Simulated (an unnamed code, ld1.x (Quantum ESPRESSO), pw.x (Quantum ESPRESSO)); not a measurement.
**From atom to crystal: TM potential for Zr (Z = 40)**

- Element: zirconium
- Generator: ld1.x (Quantum ESPRESSO) 7.5
- Type: norm-conserving Troullier–Martins (Kleinman–Bylander form)
- Functional: LDA (PW92)
- Relativity: scalar-relativistic
- Frozen core: [Ar] 3d10 4s2
- Valence charge: 10
- Reference configuration: 4p6 4d2 5s1.5 5p0 (charge +0.5)
- Partial waves: 4p (bound): rc 1.40 bohr; 4d (bound): rc 2.70 bohr; 5s (bound): rc 2.90 bohr
- Local potential: the s channel
- Core correction: none

Atomic tests: cutoffs needed: 55 Ry and 100 Ry (the cutoffs (Ry, on a coarse ladder) from which the occupation-weighted sum of valence levels, in a spherical-Bessel basis at the reference potential, stays within 10 and 1 mRy of its value at 400 Ry); ghost test: no extra level below or beside the all-electron valence levels (p, d, s, f tested) (spherical-Bessel basis up to 400 Ry, 20 bohr box); largest excitation error: -850 meV (all-electron minus pseudo) for 4p6 4d2 5s0 5p1, out of 7 test configurations.

Crystal test: bcc Zr in pw.x 7.5, no spin, 13³ k-points, Fermi–Dirac smearing 0.01 Ry, cutoffs 120/480 Ry. The reference is all-electron LAPW (unnamed code) with the same functional, mesh and smearing; V0 and B0 come from Birch–Murnaghan fits to the pressures at five volumes. Errors are pseudo minus all-electron; Δ is the rms difference of the E(V) curves that follow from these fits, minima aligned, over ±6 % about the mean V0. Mesh and smearing are coarse, so the numbers serve the comparison and aren't converged zero-temperature values; the lattice is a test structure that the element need not adopt.

All-electron: a0 = 3.490 Å (V0 = 21.25 Å³/atom), B0 = 97.9 GPa.

Problem. How far does the potential miss the all-electron equation of state?

Solution. mean pressure error (GPa): +17.54. The pressure does not cross zero within the volumes sampled, so no fit is given. This is a poor potential for the solid.

| V (Å³/atom) | P all-electron (GPa) | P pseudo (GPa) |
| --- | --- | --- |
| 20.279 | 4.95 | 25.08 |
| 20.812 | 2.12 | 20.78 |
| 21.346 | -0.43 | 16.96 |
| 21.880 | -2.72 | 13.55 |
| 22.413 | -4.78 | 10.48 |

Problem. At the middle volume, how do free energy and pressure move when the wave cutoff is lowered (ecutrho kept at four times it)?

Solution.

| cutoff (Ry) | shift of F (meV/atom) | shift of P (GPa) |
| --- | --- | --- |
| 54 | +111.2 | -1.09 |
| 72 | +85.7 | -1.21 |
| 96 | +10.6 | -0.72 |

The run at the middle volume (84 k-points, 7 iterations) took about 17 s on one core of a shared host (AMD EPYC 9R14, 192 threads, 1480 GiB, load 64).
